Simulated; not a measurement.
TiBr$_{2}$: from a first guess to the relaxed rutile type

First guess:

```yaml
crystal:
  lattice:
    - [5.90587, 0.00000, 0.00000]
    - [0.00000, 5.90587, 0.00000]
    - [0.00000, 0.00000, 3.89787]
  atoms:
    - { symbol: Ti, position: [0.00000, 0.00000, 0.00000] }
    - { symbol: Ti, position: [0.50000, 0.50000, 0.50000] }
    - { symbol: Br, position: [0.30500, 0.30500, 0.00000] }
    - { symbol: Br, position: [0.69500, 0.69500, 0.00000] }
    - { symbol: Br, position: [0.80500, 0.19500, 0.50000] }
    - { symbol: Br, position: [0.19500, 0.80500, 0.50000] }
```

The calculation used an electronic-structure code, DFT, PBE, PAW with the program's default frozen-core files, scalar-relativistic.

Cell and atoms relax within the symmetry of the start on a 5×5×8 k mesh with 0.03 eV Fermi–Dirac smearing.

The start is built from a prototype, known or not as a phase of this compound; the cutoff is 420 eV.

**Question.** What is the pressure of the first guess?

**Answer.** 7.09 GPa.

**Question.** What does it relax to?

**Answer.** a = 6.494 Å, b = 6.494 Å, c = 3.477 Å, α = 90.00°, β = 90.00°, γ = 90.00° (conventional cell), 24.44 Å³ per atom:
```xyz
6
Lattice="6.4945 0.0000 0.0000 0.0000 6.4945 0.0000 0.0000 0.0000 3.4770" Properties=species:S:1:pos:R:3 pbc="T T T"
Ti    0.0000    0.0000    0.0000
Ti    3.2472    3.2472    1.7385
Br    1.8642    1.8642    0.0000
Br    4.6303    4.6303    0.0000
Br    5.1114    1.3830    1.7385
Br    1.3830    5.1114    1.7385
```

**Question.** How much energy does the relaxation release?

**Answer.** 141 meV/atom.

Run time: the run behind this (6 atoms in its input) needed 41 s on 2 threads of Arm Neoverse V1, with a peak memory of 0.47 GiB. The command was `dft run input.yaml --threads 2 --pin off --max-ram 5120MiB --backend cpu --events-out ev --progress --plain --runs-dir out`. The host was shared, and the program was a development build.
